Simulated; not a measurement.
Below is a relaxed structure of Zr4Si3. The cell was found from a proposed guess, not taken from experiment.

Level of theory: DFT PBE, scalar-relativistic, plane waves, PAW. Cutoff 420 eV, Γ-centred mesh, Gaussian smearing, no spin polarisation.

```
Zr Si
1.0
    -4.06143    4.06143    4.06143
     4.06143   -4.06143    4.06143
     4.06143    4.06143   -4.06143
Zr Si
8 6
Direct
  0.50000 0.00000 0.86406
  0.00000 0.36406 0.50000
  0.86406 0.50000 0.00000
  0.50000 0.00000 0.36406
  0.13594 0.13594 0.13594
  0.00000 0.86406 0.50000
  0.36406 0.50000 0.00000
  0.63594 0.63594 0.63594
  0.62500 0.37500 0.25000
  0.12500 0.75000 0.87500
  0.75000 0.87500 0.12500
  0.87500 0.12500 0.75000
  0.37500 0.25000 0.62500
  0.25000 0.62500 0.37500
```

Energies over the elements count from the elements' standard structures at the same level, with no fitted energy shifts.

**Question.** What space group does it have?

**Answer.** I-43d (No. 220). Conventional cell: a = 8.123 Å. Around Zr lie 3 Si at 2.68 Å, 3 Si at 2.95 Å and 3 Zr at 3.16 Å; Si has 4 Zr at 2.68 Å and 4 Zr at 2.95 Å.

**Question.** What is its formation energy per atom?

**Answer.** −0.79 eV/atom. A negative formation energy is needed for stability but isn't enough: competing phases decide.

**Question.** Is it a metal?

**Answer.** Yes, bands cross the Fermi level on the 6×6×6 mesh.

The last run used a 6×6×6 mesh for its 14-atom cell and Gaussian smearing of 0.10 eV. A later test with randomly moved atoms came back to the same energy, though modes that don't fit the test's cell weren't probed.

Wall-clock times with 14 atoms in the input, where recorded: PBE single point, 35 s; PBE cell relaxation (2 runs), 26 to 93 s each. They ran on one thread of Intel Xeon Platinum 8488C (Sapphire Rapids). Launch command: `dft run input.yaml --threads 1 --pin off --max-ram 2560MiB --backend cpu --events-out ev --progress --plain --runs-dir out`. The times give a sense of scale, and aren't a controlled comparison. The hosts were shared with other jobs. The program was a development build.
